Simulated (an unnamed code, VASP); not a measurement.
**CoO in VASP and in the unnamed code**

INCAR

```
SYSTEM = CoO
  PREC = Accurate
  ENCUT = 520
  EDIFF = 1E-6
  ISMEAR = -1
  SIGMA = 0.05
  LREAL = .FALSE.
  LASPH = .TRUE.
  NELM = 100
  ALGO = Fast
  ISIF = 2
  LWAVE = .FALSE.
  LCHARG = .FALSE.
  GGA = PE
```

KPOINTS

```
Automatic mesh
0
G
  8 8 8
  0 0 0
```

The input POSCAR:

```
CoO
1.0
   -1.4142300000      2.4495100000      2.7217200000
    2.8284500000      0.0000000000      2.7217200000
    1.4142200000      2.4495100000      0.0000000000
Co O
2 2
Direct
    0.2500000000      0.2500000000      0.7500000000
    0.7500000000      0.7500000000      0.2500000000
    0.8333300000      0.1666700000      0.5000000000
    0.3333300000      0.6666700000      0.0000000000
```

File input.yaml:

```yaml
crystal:
  lattice:
    - [-1.41423, 2.44951, 2.72172]
    - [2.82845, 0.0, 2.72172]
    - [1.41422, 2.44951, 0.0]
  atoms:
    - { symbol: Co, position: [0.25, 0.25, 0.75] }
    - { symbol: Co, position: [0.75, 0.75, 0.25] }
    - { symbol: O, position: [0.83333, 0.16667, 0.5] }
    - { symbol: O, position: [0.33333, 0.66667, 0.0] }
hamiltonian:
  xc: pbe
  pseudopotentials: { kind: paw }
kpoints:
  mp_grid: { grid: [8, 8, 8] }
scf:
  occupations: { method: fermi_dirac, width: 0.05 }
output:
  forces: true
  stress: true
  eigenvalues: true
```

The cell was built by a generator and needn't be a form met in nature.

Alike in both runs: task single point; functional PBE; k mesh 8 × 8 × 8; occupations fermi-dirac, width 0.05 eV; no spin polarisation.

|  | VASP | unnamed code |
| --- | --- | --- |
| version | VASP 6.6.1 | unnamed code |
| potentials or method | VASP PAW PBE potentials, release 64 (Co, O) | unnamed-code PAW |
| plane-wave cutoff (eV) | 520 | 420 |
| valence electrons in the cell | 30 | 46 |

VASP gave:

* gap on the k mesh at the Fermi level (eV): none
* pressure (GPa): -12.4
* largest component of the traceless stress (GPa): 1.18
* rms of the force components (eV/Å): 0.004

Question: Which values does the unnamed code return?

Answer: gap on the k mesh at the Fermi level (eV): none; pressure (GPa): -12.2; largest component of the traceless stress (GPa): 1.00; rms of the force components (eV/Å): 0.004.

Atom by atom the forces differ by 0.000 eV/Å (rms over components). A gap of «none» marks a metal or a gap that the smearing closes. The functional is the same, so the differences come from potentials, cutoffs and numerics. The two sets of potentials don't hold the same shells in valence.

Caveats: the run has no spin polarisation; semilocal functionals often make such compounds metallic where correlation or magnetic order opens a gap, which also shifts bond lengths; the pressure holds a Pulay correction of +0.7 GPa for the finite cutoff (unnamed code). With open d or f shells a metallic result of PBE can be an artefact of self-interaction; +U or a hybrid may open a gap. Spin polarisation is off, so any magnetic state and its effect on volume and gap are missing.

Time and hardware:

- unnamed code: 5.8 s of wall time on 2 threads of an Arm Neoverse V2, started by `dft run input.yaml --threads 2 --pin off --max-ram 5632MiB --backend cpu --events-out ev --progress --plain --runs-dir out`.

Each time is that of a single run on a host shared with other jobs, which can slow it. A time includes anything else that the run computed. The unnamed code was a development build. These times show the scale of the cost.
